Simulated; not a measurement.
# Cu2O, a strained cell with displaced atoms

```
CELL_PARAMETERS angstrom
4.24200 -0.00367 -4.22739
-0.00131 4.25455 0.00236
4.24155 0.00105 4.22694
ATOMIC_POSITIONS crystal
Cu 0.99500 0.25644 0.25155
Cu 0.49836 0.24994 0.74436
Cu 0.24729 0.75544 0.00107
Cu 0.74918 0.75135 0.49782
Cu 0.24838 0.74518 0.50178
Cu 0.74648 0.74809 0.99676
Cu 0.00083 0.25207 0.75234
Cu 0.50047 0.25190 0.24594
O 0.00560 0.99943 0.99730
O 0.50273 0.99733 0.49671
O 0.00558 0.50309 0.50453
O 0.49482 0.50045 0.99808
```

Single point with PBE, no spin polarisation. Cutoff 420 eV, PAW datasets, 3×4×3 (shifted by 0.5, 0, 0.5 steps) k mesh, fermi-dirac filling (width 0.1 eV).

Question: Which orbitals make up the band edges?

Answer: Within 0.7 eV of the edges, the states project mainly on Cu d (69 %) and O p (18 %) below the gap and on Cu d (43 %), Cu s (25 %) and O s (19 %) above it.

Question: What is the formation energy?

Answer: -0.38 eV an atom against the elements' usual phases (free molecules for gases, crystals otherwise, with no correction for O₂ or N₂), so it is bound against them; other compounds may still compete. Relaxing would lower it.

Question: Metal or insulator? Give the gap.

Answer: The gap on the k mesh is 0.86 eV; the mesh may miss the band edges, so the true gap of this level can be smaller.

Question: Which atom feels the largest force, and which way?

Answer: The largest is on O9: 1.30 eV/Å, components (-0.42, 0.32, 1.19). It makes 148° with the line to a nearest neighbour, Cu3 at 1.78 Å, pointing away from it.

Question: What does the stress say?

Answer: The pressure is 5.2 GPa (compression positive), so with the atoms held at these fractions the cell would first expand; the forces are large, so a full relaxation may end otherwise. The principal stresses 3.9, 5.4, 6.5 GPa differ, so its shape would change too.

Question: What do density and ELF say about some of the short contacts?

Answer: Cu–O at 1.78 Å: least valence density 0.98 e/Å³ and ELF 0.25 there. Both are smooth PAW fields, read partly inside the augmentation spheres.

Origin: a strained cell with displaced atoms, so it need not be a known compound. Caveats: an odd or shifted mesh can miss the band edges, so this level's true gap may be smaller.

The run behind this (12 atoms in its input) took 58 s (wall time) on 2 threads (processor not recorded). The program was a development build.
